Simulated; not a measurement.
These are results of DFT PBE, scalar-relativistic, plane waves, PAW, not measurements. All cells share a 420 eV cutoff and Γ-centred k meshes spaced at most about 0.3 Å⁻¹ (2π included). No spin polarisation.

These are static total energies at zero pressure.

Compare these two cells of HfSn2S6, each relaxed at this level.

A.

```
CELL_PARAMETERS angstrom
3.68433 0.00000 0.00000
-1.84217 3.19073 0.00000
0.00000 0.00000 20.41665
ATOMIC_POSITIONS crystal
Hf 0.00000 0.00000 0.00000
Sn 0.00000 0.00000 0.66817
Sn 0.00000 0.00000 0.33183
S 0.33333 0.66667 0.74091
S 0.33333 0.66667 0.07010
S 0.33333 0.66667 0.40456
S 0.66667 0.33333 0.92990
S 0.66667 0.33333 0.25909
S 0.66667 0.33333 0.59544
```

B.

```
CELL_PARAMETERS angstrom
6.41299 0.00000 0.00000
-3.20649 5.55381 0.00000
0.00000 0.00000 6.85199
ATOMIC_POSITIONS crystal
Hf 0.00000 0.00000 0.00000
Sn 0.33333 0.66667 0.00000
Sn 0.66667 0.33333 0.00000
S 0.33256 0.00000 0.21411
S 0.00000 0.33256 0.21411
S 0.66744 0.66744 0.21411
S 0.66744 0.00000 0.78589
S 0.33256 0.33256 0.78589
S 0.00000 0.66744 0.78589
```

Task: Which placement of the atoms is lower in energy, and by how much?

Result: A is lower, by 65 meV/atom. The two share one framework of sites and differ in which element sits where. A has Hf and Sn ordered on cadmium iodide sites, space group P-3m1 (No. 164), 26.7 Å³/atom and a gap of 1.20 eV on its mesh; B has Hf and Sn ordered on cadmium iodide sites, space group P-31m (No. 162), 27.1 Å³/atom and a gap of 0.96 eV. Counting S atoms around Hf and Sn (those within 1.25 times the shortest such distance or 1.15 times the sum of covalent radii, 1.27 where that leaves under three), A and B both have Hf 6, Sn 6. In A, around Hf lie 6 S at 2.56 Å; Sn has 6 S at 2.59 Å; S on its first site is surrounded by 3 Sn at 2.59 Å; 2 more sites not described. In B, Hf is surrounded by 6 S at 2.59 Å; Sn has 6 S at 2.59 Å; S has 1 Hf at 2.59 Å and 2 Sn at 2.59 Å. Both come from invented guesses. Shaken at random and relaxed again, A came back.

Weakly bound directions are ill-defined at this level, which has no dispersion term (P-3m1, P-31m), and this can change margins and order among such cells. Spin–orbit coupling, which can matter for Hf, is left out. Kohn–Sham gaps at this level usually fall short of measured ones. Cells without such a test can be saddle points.
